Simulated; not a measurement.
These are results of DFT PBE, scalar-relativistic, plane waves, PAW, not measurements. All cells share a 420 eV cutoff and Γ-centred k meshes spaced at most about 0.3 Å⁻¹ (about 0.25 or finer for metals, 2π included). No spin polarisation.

Temperature and zero-point effects are left out.

Two forms of ZrTa3Ge4 were relaxed alike.

A.

```yaml
crystal:
  lattice:
    - [3.49969, 0.00000, 0.00000]
    - [0.00000, 4.15055, 0.00000]
    - [0.00000, 0.00000, 9.59300]
  atoms:
    - { symbol: Zr, position: [0.00000, 0.00000, 0.85957] }
    - { symbol: Ta, position: [0.50000, 0.50000, 0.63384] }
    - { symbol: Ta, position: [0.50000, 0.00000, 0.36296] }
    - { symbol: Ta, position: [0.00000, 0.50000, 0.14126] }
    - { symbol: Ge, position: [0.00000, 0.00000, 0.58237] }
    - { symbol: Ge, position: [0.00000, 0.50000, 0.41226] }
    - { symbol: Ge, position: [0.50000, 0.00000, 0.09297] }
    - { symbol: Ge, position: [0.50000, 0.50000, 0.91477] }
```

B.

```yaml
crystal:
  lattice:
    - [5.11434, 0.00000, 0.00000]
    - [0.00000, 4.26766, 0.00000]
    - [-0.08849, 0.00000, 6.38849]
  atoms:
    - { symbol: Zr, position: [0.15136, 0.00000, 0.18225] }
    - { symbol: Ta, position: [0.34732, 0.00000, 0.68293] }
    - { symbol: Ta, position: [0.65123, 0.50000, 0.31877] }
    - { symbol: Ta, position: [0.85126, 0.50000, 0.81607] }
    - { symbol: Ge, position: [0.65774, 0.00000, 0.04057] }
    - { symbol: Ge, position: [0.34549, 0.50000, 0.94439] }
    - { symbol: Ge, position: [0.16211, 0.50000, 0.46448] }
    - { symbol: Ge, position: [0.83348, 0.00000, 0.55053] }
```

Question: Which form is favoured at zero pressure, and by what margin per atom?

Answer: B is lower, by 27 meV/atom. A has space group Pmm2 (No. 25), 17.4 Å³/atom and no gap on its mesh; B has space group Pm (No. 6), 17.4 Å³/atom and no gap. Counting Ge atoms around Ta and Zr (those within 1.25 times the shortest such distance or 1.15 times the sum of covalent radii, 1.27 where that leaves under three), A and B both have Zr 7, Ta 7. A holds Ge–Ge chains (shortest 2.64 Å); in B the shortest Ge–Ge distance is 2.73 Å, near bonding range too. Both come from invented guesses. The lowest form computed isn't among them: it has space group R3 (No. 146), 17.6 Å³/atom and lies 113 meV/atom below the best shown.

The k mesh leaves some 4 meV/atom of noise in the energy of each metallic cell. Spin–orbit coupling, which can matter for Ta, is left out. Cells relaxed within their symmetry can be saddle points. Some structure types and database cells were kept out of the candidates from the start, so a known form may be missing.
